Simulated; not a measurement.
## CsCl-type CaS

Level of theory: DFT, PBE, scalar-relativistic, no spin polarisation; plane waves to 420 eV with PAW datasets, Γ-centred 10×10×10 mesh, 0.05 eV Gaussian smearing. The datasets are the program's generated set soft_2.

```yaml
crystal:
  lattice:
    - [3.48945, 0.00000, 0.00000]
    - [0.00000, 3.48945, 0.00000]
    - [0.00000, 0.00000, 3.48945]
  atoms:
    - { symbol: Ca, position: [0.00000, 0.00000, 0.00000] }
    - { symbol: S, position: [0.50000, 0.50000, 0.50000] }
```

The start was a prototype's sites filled with these elements. The Crystallography Open Database lists the compound in space group Fm-3m (rock salt), so this is a trial structure.

Elastic constants come from the stress of slightly strained cells with relaxed atoms, in GPa, Voigt order xx, yy, zz, yz, xz, xy in the Cartesian frame of the vectors above.

```
182.3  -2.0  -2.0   0.0   0.0   0.0
 -2.0 182.3  -2.0   0.0   0.0   0.0
 -2.0  -2.0 182.3   0.0   0.0   0.0
  0.0   0.0   0.0  -2.6   0.0   0.0
  0.0   0.0   0.0   0.0  -2.6   0.0
  0.0   0.0   0.0   0.0   0.0  -2.6
```

**Question.** Is the crystal mechanically stable, and what are its polycrystalline moduli?

**Answer.** Unstable: the tensor has an eigenvalue of -2.6 GPa, so some strain lowers the energy and averaged moduli mean nothing. This holds for the static lattice at 0 K; thermal motion can hold such a phase at higher temperature.

Run time: 9.5 s on 2 threads of Arm Neoverse V1, on a shared host, peak memory 0.38 GiB.

